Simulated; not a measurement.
## HgS under changes of volume

One of the cells (22.323 Å³/atom); the others are scaled copies at fixed shape and fractional positions:

```
Hg S
1.0
     3.84237    0.00000    0.00000
    -1.92118    3.32759    0.00000
     0.00000    0.00000    3.49178
Hg S
1 1
Direct
  0.00000 0.00000 0.00000
  0.33333 0.66667 0.50000
```

The cell was built by a generator and needn't be a form met in nature.

```yaml
Program: an electronic-structure code
Functional: PBE
Potentials_or_basis: built-in PAW
Cutoff: "420 eV (not typed: the program's choice for these potentials)"
k_mesh: 8 × 8 × 8
Occupations: fermi-dirac, width 0.05 eV
Spin: no spin polarisation
```

```tsv
volume (Å³/atom)	energy over the lowest point (meV/atom)	pressure (GPa)
20.983	?	?
21.430	7.26	2.7
21.876	1.72	1.3
22.323	0.00	0.0
22.769	1.67	-1.1
23.216	6.33	-2.1
23.662	13.64	-3.0
```

Q: What does the run at 20.983 Å³/atom give?

A: Energy over the lowest point 17.13 meV/atom; pressure 4.4 GPa.

Worked out: A Birch-Murnaghan fit of order 3 (a polynomial in V^(-2/3)) to the other rows has its minimum at 22.32 Å³/atom with B0 = V·E''(V) = 61 GPa and B' = 5.1 at fixed shape and positions, which overstates the stiffness. It gives 17.14 meV/atom at 20.983 Å³/atom, against the run's 17.13, and -dE/dV = 4.4 GPa, against 4.4.

Energies are extrapolated to zero smearing.

Run times: 7 timed runs behind this (PBE single point; inputs of 2 atoms) took 1.7 to 2.5 s of wall time each (median 2.4 s), on one thread of Intel Xeon at 2.3 GHz. Launch command: `dft run input.yaml --threads 1 --pin off --max-ram 3584MiB --backend cpu --events-out ev --progress --plain --runs-dir out`. The hosts were shared, and the program was a development build.
